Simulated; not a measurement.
**From formation energies to a reaction energy: Zr2Ti3C5**

Computed with DFT PBE, scalar-relativistic, plane waves, PAW. All cells share a 420 eV cutoff and Γ-centred k meshes spaced at most about 0.3 Å⁻¹ (about 0.25 or finer for metals, 2π included). No spin polarisation.

Formation energies are uncorrected and refer to the elements' standard structures at the same level.

Temperature and zero-point effects are left out. The reference form of C is held partly by dispersion forces, which this level lacks.

A trial structure of Zr2Ti3C5 (reached from: Zr and Ti ordered on rock salt sites; relaxed: space group I4/mmm (No. 139), a = 3.196 Å, c = 22.395 Å) has a formation energy of -0.767 eV/atom. At its composition the lowest mixture among the elements and 10 reference phases computed alike (others may be missing) consists of these:

| phase | source | ΔE_f (eV/atom) |
| --- | --- | --- |
| TiC (Fm-3m) | textbook type | -0.831 |
| ZrC (Fm-3m) | textbook type | -0.858 |

Question: Write the balanced decomposition and find its energy per atom, per formula unit and per mole of formula units.

Answer: Balancing Zr, Ti and C gives Zr2Ti3C5 → 3 TiC + 2 ZrC. The left side holds 10 atoms, and the products take 6/10 (TiC) and 4/10 (ZrC) of them. The mixture therefore lies at 6/10 × (-0.831) + 4/10 × (-0.858) = -0.842 eV/atom. The reaction energy is -0.842 − (-0.767) = -0.075 eV/atom. Times 10 atoms that is -0.750 eV per Zr2Ti3C5, and times 96.485 it is -72 kJ per mole of Zr2Ti3C5. Decomposition is downhill, so the trial structure is unstable against this mixture.
